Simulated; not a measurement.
## Band table of BiSb (rocksalt type)

```xyz
2
Lattice="0.0000 2.4505 2.4505 2.4505 0.0000 2.4505 2.4505 2.4505 0.0000" Properties=species:S:1:pos:R:3 pbc="T T T"
Bi    0.0000    0.0000    0.0000
Sb    2.4505    2.4505    2.4505
```

The cell comes from a relaxation on PAW files under the same functional, begun from a prototype that needn't be the stable phase.

Level of theory: DFT with PBE, scalar-relativistic, in the program; a Γ-centred 11×11×11 k mesh, Fermi–Dirac smearing of 0.1 eV, no spin polarisation. LAPW: all electrons, basis error target 1 meV/atom.

This run: volume at 0.45 of the series' base cell.

Spin–orbit coupling is left out, which matters for the heavy atoms. The structure type is held throughout; the real material can change phase at far lower pressure.

Path points, in fractions of the reciprocal vectors: Γ (0.000, 0.000, 0.000), X (0.500, 0.000, 0.500), U (0.625, 0.250, 0.625), K (0.375, 0.375, 0.750), L (0.500, 0.500, 0.500), W (0.500, 0.250, 0.750). The distance column jumps between branches of the path. Levels in eV from the Fermi level; bands 31 to 40, counted from the lowest band of the run. The gap is zero, the pressure 252.0 GPa.

```
# k(1/Å) point b31 b32 b33 b34 b35 b36 b37 b38 b39 b40
0.000 Γ -22.01 -3.63 -3.63 -3.63 0.93 2.25 4.31 4.31 4.31 4.55
0.160 - -21.90 -4.12 -3.89 -3.89 1.69 1.90 3.20 4.30 4.30 5.05
0.321 - -21.55 -5.06 -4.58 -4.58 0.68 1.28 3.80 4.64 4.64 6.08
0.481 - -20.97 -5.95 -5.46 -5.46 -1.85 0.68 5.29 5.29 6.23 7.37
0.641 - -20.13 -6.73 -6.35 -6.35 -4.35 0.19 6.19 6.19 8.78 8.78
0.801 - -19.03 -7.68 -7.15 -7.15 -6.42 -0.20 7.26 7.26 9.14 10.14
0.962 - -17.69 -9.59 -7.77 -7.77 -7.23 -0.47 8.39 8.39 8.87 10.48
1.122 - -16.18 -11.64 -8.17 -8.17 -7.51 -0.63 8.69 9.34 9.34 10.29
1.282 X -15.13 -12.89 -8.31 -8.31 -7.59 -0.68 8.63 9.75 9.75 10.22
1.339 - -15.12 -12.87 -8.72 -8.28 -7.20 -0.63 8.60 9.69 9.69 10.17
1.395 - -15.10 -12.82 -9.37 -8.22 -6.62 -0.48 8.53 9.52 9.53 10.00
1.452 - -15.06 -12.74 -10.05 -8.11 -6.06 -0.22 8.40 9.26 9.28 9.74
1.509 - -15.01 -12.62 -10.73 -7.95 -5.55 0.14 8.24 8.90 8.96 9.41
1.565 - -14.94 -12.48 -11.39 -7.76 -5.09 0.62 8.05 8.46 8.60 9.03
1.622 - -14.88 -12.30 -12.02 -7.52 -4.70 1.19 7.85 7.97 8.22 8.60
1.679 - -14.85 -12.60 -12.10 -7.25 -4.35 1.84 7.42 7.63 7.83 8.16
1.735 U -14.88 -13.06 -11.86 -6.94 -4.04 2.56 6.84 7.40 7.45 7.70
2.520 K -14.88 -13.06 -11.86 -6.94 -4.04 2.56 6.84 7.40 7.45 7.70
2.690 - -15.87 -13.29 -11.00 -5.83 -3.23 4.75 4.99 6.29 6.64 6.74
2.860 - -17.38 -12.54 -9.94 -4.47 -2.43 3.09 4.94 4.95 6.14 8.19
3.030 - -18.77 -11.40 -8.72 -2.93 -1.51 1.28 3.75 4.27 5.63 8.31
3.200 - -19.94 -9.98 -7.39 -1.26 -0.41 -0.34 2.77 3.71 5.22 6.88
3.370 - -20.85 -8.29 -6.04 -1.71 0.48 0.85 2.08 3.24 4.92 5.73
3.540 - -21.50 -6.43 -4.81 -2.75 1.77 2.12 2.19 2.81 4.71 4.89
3.710 - -21.88 -4.60 -3.94 -3.40 1.66 1.95 3.65 3.65 4.40 4.59
3.880 Γ -22.01 -3.63 -3.63 -3.63 0.93 2.25 4.31 4.31 4.31 4.55
4.019 - -21.92 -4.42 -3.60 -3.60 1.42 2.06 4.00 4.00 4.02 4.69
4.158 - -21.67 -6.09 -3.51 -3.51 1.33 2.64 3.30 3.30 3.64 5.03
4.297 - -21.24 -7.97 -3.36 -3.36 0.93 2.43 2.43 2.49 4.37 5.56
4.435 - -20.64 -9.86 -3.15 -3.15 0.59 1.52 1.52 1.87 5.70 6.28
4.574 - -19.87 -11.68 -2.88 -2.88 0.34 0.64 0.64 1.32 7.18 7.18
4.713 - -18.93 -13.38 -2.53 -2.53 -0.16 -0.16 0.17 0.89 8.22 8.22
4.852 - -17.85 -14.91 -2.12 -2.12 -0.86 -0.86 0.09 0.61 9.31 9.31
4.990 L -17.00 -15.92 -1.78 -1.78 -1.29 -1.29 0.06 0.52 10.00 10.00
5.104 - -16.94 -15.85 -2.98 -2.84 -0.95 -0.75 0.90 1.28 9.38 9.76
5.217 - -16.78 -15.65 -4.52 -4.27 -0.72 -0.50 2.41 2.86 8.29 9.02
5.330 - -16.50 -15.30 -6.02 -5.67 -0.43 -0.28 4.03 4.63 7.20 8.05
5.444 - -16.13 -14.84 -7.44 -7.02 -0.05 -0.03 5.51 6.13 6.52 7.21
5.557 - -15.66 -14.26 -8.73 -8.28 0.27 0.42 5.27 5.61 7.76 8.27
5.670 - -15.15 -13.58 -9.84 -9.44 0.58 0.94 4.52 4.82 9.16 9.85
5.784 - -14.68 -12.86 -10.67 -10.46 0.85 1.44 3.99 4.11 10.25 10.55
5.897 W -14.47 -12.41 -11.00 -11.00 0.97 1.69 3.78 3.78 10.62 10.62
5.977 - -14.51 -12.30 -11.41 -10.58 -0.02 2.70 2.94 4.65 10.36 10.88
6.057 - -14.62 -12.02 -11.77 -10.14 -1.27 2.14 4.00 5.52 10.13 11.06
6.137 - -14.75 -12.10 -11.59 -9.70 -2.50 1.40 5.30 6.37 9.94 10.88
6.218 - -14.88 -12.37 -11.05 -9.27 -3.70 0.73 6.56 7.18 9.82 10.51
6.298 - -14.98 -12.59 -10.41 -8.89 -4.84 0.15 7.74 7.87 9.79 10.18
6.378 - -15.06 -12.75 -9.69 -8.58 -5.92 -0.30 8.34 8.76 9.91 9.94
6.458 - -15.11 -12.85 -8.91 -8.38 -6.92 -0.58 8.57 9.48 9.80 10.12
6.538 X -15.13 -12.89 -8.31 -8.31 -7.59 -0.68 8.63 9.75 9.75 10.22
```

The run behind this (2 atoms in its input) took 50 s (wall time) on one thread of Arm Neoverse V1, with a peak memory of 0.48 GiB. The command was `dft run input.yaml --threads 1 --pin off --max-ram 2048MiB --backend cpu --events-out ev --progress --plain --runs-dir out`. The host was shared, and the program was a development build.
